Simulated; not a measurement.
CaS (rocksalt), relaxed with r2SCAN, was run under altered settings. All numbers are computed, without spin polarisation but where a row says otherwise.

```xyz
2
Lattice="0.0000 2.8479 2.8479 2.8479 0.0000 2.8479 2.8479 2.8479 0.0000" Properties=species:S:1:pos:R:3 pbc="T T T"
Ca    0.0000    0.0000    0.0000
S     2.8479    2.8479    2.8479
```

The base run's other keys:
```yaml
kpoints:
  mp_grid: { grid: [6, 6, 6] }
hamiltonian:
  xc: pbe
scf:
  occupations: { method: fixed }
  n_extra_bands: 4
```

It takes 6 iterations with 893 plane waves at 420 eV and 16 k points, and leaves a mean stress of +0.49 GPa. The gap over this mesh is 2.363 eV. It ran on 4 threads of Arm Neoverse N1, on a shared host.

Outcomes, with energy and stress as changes against the base:
```tsv
setting	outcome	ΔF (meV/atom)	Δ mean stress (GPa)	gap on the mesh (eV)	iterations	wall time
hamiltonian.pseudopotentials: nc (cutoff then 925 eV)	converged	–	-0.06	2.365	8	1.4 s
scf.occupations: gaussian 0.05	converged	0.0	0.00	2.363	6	0.7 s
basis.ecutwfc: 300	converged, warned	+13.2	+0.02	2.368	6	0.62 s
scf.occupations: methfessel_paxton 0.5	converged	0.0	0.00	2.363	6	0.72 s
scf.mixing.ndim: 1	converged	0.0	0.00	2.363	11	0.86 s
scf.occupations: fermi_dirac 0.2	converged	0.0	0.00	2.363	6	0.72 s
kpoints.mp_grid.grid: [8, 8, 1]	converged, warned	+444	+3.10	2.285	6	0.84 s
basis.ecutrho_ratio: 12	converged	0.0	0.00	2.363	6	1 s
scf.mixing.ndim: 30	converged	0.0	0.00	2.363	6	0.76 s
kpoints.mp_grid.shift: [0, 0, 0.5]	converged, warned	-0.3	-0.01	2.685	6	0.89 s
basis.ecutwfc: 250	converged, warned	+118	-0.14	2.412	6	0.59 s
scf.n_extra_bands: 24	converged	0.0	0.00	2.363	7	0.97 s
scf.mixing.beta: 0.005	converged	0.0	0.00	2.363	12	1.5 s
```
A dash marks a value that wasn't obtained or can't be compared. Stress is positive in compression. Its mean hides that meshes of lower symmetry stress the axes unequally. The base took 0.91 s.

- basis.ecutwfc: 300. 537 plane waves in place of 893. The free energy moves by +13.2 meV an atom, the mean stress by +0.02 GPa and the gap on the mesh by +0.005 eV (to 2.368). The basis is too small: these are errors of the cutoff. Warned: cutoff below recommended.
- kpoints.mp_grid.grid: [8, 8, 1]. The free energy moves by +444 meV an atom, the mean stress by +3.10 GPa (single components by up to 9.7) and the gap on the mesh by -0.078 eV (to 2.285). The mesh breaks the crystal's symmetry, so the stress, and any force that symmetry no longer fixes, lose it too. The mesh is too coarse. Warned: symmetry narrowed by mesh.
- kpoints.mp_grid.shift: [0, 0, 0.5]. The free energy moves by -0.3 meV an atom, the mean stress by -0.01 GPa and the gap on the mesh by +0.322 eV (to 2.685). The mesh breaks the crystal's symmetry, so the stress, and any force that symmetry no longer fixes, lose it too. The gap changes mostly because other points are sampled; a mesh that misses a band edge overestimates it. Warned: symmetry narrowed by mesh.
- basis.ecutwfc: 250. 411 plane waves in place of 893. The free energy moves by +118 meV an atom, the mean stress by -0.14 GPa and the gap on the mesh by +0.050 eV (to 2.412). The basis is too small: these are errors of the cutoff. Warned: cutoff below recommended.

Within 1 meV an atom, 0.1 GPa and 0.005 eV of the base stay: scf.occupations: gaussian 0.05; scf.occupations: methfessel_paxton 0.5; scf.mixing.ndim: 1; scf.occupations: fermi_dirac 0.2; basis.ecutrho_ratio: 12; scf.mixing.ndim: 30; scf.n_extra_bands: 24; scf.mixing.beta: 0.005.
